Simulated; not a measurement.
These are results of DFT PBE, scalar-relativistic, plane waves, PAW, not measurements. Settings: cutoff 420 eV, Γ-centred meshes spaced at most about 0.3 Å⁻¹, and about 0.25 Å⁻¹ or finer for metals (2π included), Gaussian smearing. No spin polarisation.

These are static total energies at zero pressure.

Compare these two cells of Be₂ZnTe₄S, each relaxed at this level.

A.

```
Be Zn Te S
1.0
    -2.99411    2.99411    5.98048
     2.99411   -2.99411    5.98048
     2.99411    2.99411   -5.98048
Be Zn Te S
2 1 4 1
Direct
  0.25000 0.75000 0.50000
  0.00000 0.00000 0.00000
  0.75000 0.25000 0.50000
  0.93710 0.35498 0.02795
  0.64502 0.67297 0.58212
  0.09085 0.06290 0.41788
  0.32703 0.90915 0.97205
  0.50000 0.50000 0.00000
```

B.

```
Be Zn Te S
1.0
     3.76703    0.00000    0.00000
     0.00000    3.91951    0.00000
     0.00000    0.00000   13.69313
Be Zn Te S
2 1 4 1
Direct
  0.50000 0.50000 0.18566
  0.00000 0.00000 0.40008
  0.00000 0.00000 0.00604
  0.50000 0.00000 0.29272
  0.00000 0.50000 0.50446
  0.50000 0.00000 0.86923
  0.50000 0.50000 0.68258
  0.00000 0.50000 0.10623
```

Question: Which is lower in energy, and by how much?

Answer: B is lower, by 185 meV/atom. A has space group I-4 (No. 82), 26.8 Å³/atom and no gap on its mesh; B has space group Pmm2 (No. 25), 25.3 Å³/atom and no gap. The denser one is the lower, and pressure would at first widen the difference. In A, Be on its first site has 4 Te at 2.47 Å; Zn has 4 Te at 2.67 Å; Te is surrounded by 2 Be at 2.37–2.47 Å, 1 Zn at 2.67 Å and 1 S at 2.93 Å; around S lie 4 Te at 2.93 Å; 1 more site not described. In B, Be on its first site is surrounded by 2 S at 2.17 Å and 2 Te at 2.45 Å; Zn has 2 S at 2.39 Å and 2 Te at 2.66 Å; around Te on its first site lie 4 Be at 2.39–2.45 Å; around S lie 2 Be at 2.17 Å and 2 Zn at 2.39 Å; 4 more sites not described. Both come from invented guesses.

These runs have no spin–orbit coupling, which can matter for Te. Cells relaxed within their symmetry can be saddle points.
